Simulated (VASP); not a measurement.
The system is TlB.

```
CELL_PARAMETERS angstrom
0.00000 2.91228 2.91228
2.91228 0.00000 2.91228
2.91228 2.91228 0.00000
ATOMIC_POSITIONS crystal
Tl 0.75000 0.75000 0.75000
B 0.00000 0.00000 0.00000
```

The cell was built by a generator and needn't be a form met in nature.

* Program: VASP 6.6.1
* Task: relaxation of cell and atoms
* Functional: SCAN
* Potentials or basis: VASP PAW PBE potentials, release 64 (Tl_d, B)
* Cutoff: 600 eV
* k mesh: 8 × 8 × 8
* Occupations: gaussian, width 0.05 eV
* Spin: no spin polarisation

At the start: pressure -8.5 GPa; volume 24.70 Å³/atom.

**Question.** Where does the relaxation end?

**Answer.** Over 4 steps the energy falls by 164.3 meV/atom and the volume is 19.69 Å³/atom (-20.3 %); space group F-43m (No. 216, to 0.05 Å).

Step by step:
| step | energy change (eV) | largest force (eV/Å) | pressure (GPa) | volume (Å³) |
| --- | --- | --- | --- | --- |
| 1 | 0.0000 | 0.0000 | -8.49 | 49.40 |
| 2 | -0.3220 | 0.0000 | -1.73 | 40.62 |
| 3 | -0.3285 | 0.0000 | -0.26 | 39.55 |
| 4 | -0.3286 | 0.0000 | -0.01 | 39.37 |

Final structure:
```
Tl B
1.0
     0.00000    2.70013    2.70013
     2.70013    0.00000    2.70013
     2.70013    2.70013    0.00000
Tl B
1 1
Cartesian
  4.0502 4.0502 4.0502
  2.7001 5.4003 2.7001
```

Caveat: the volume moved by over 15 % at a fixed basis, so the end points are rough; the PAW data sets were made with another functional, which shifts forces and pressure a little.

Run time: the SCAN cell relaxation behind this (2 atoms in its input) needed 4.6 min of wall time on one MPI rank of Intel Xeon Platinum 8375C (Ice Lake). Launch command: `mpirun -np 1 vasp_std > vasp.out`. The host was shared with other jobs, which can slow a run.
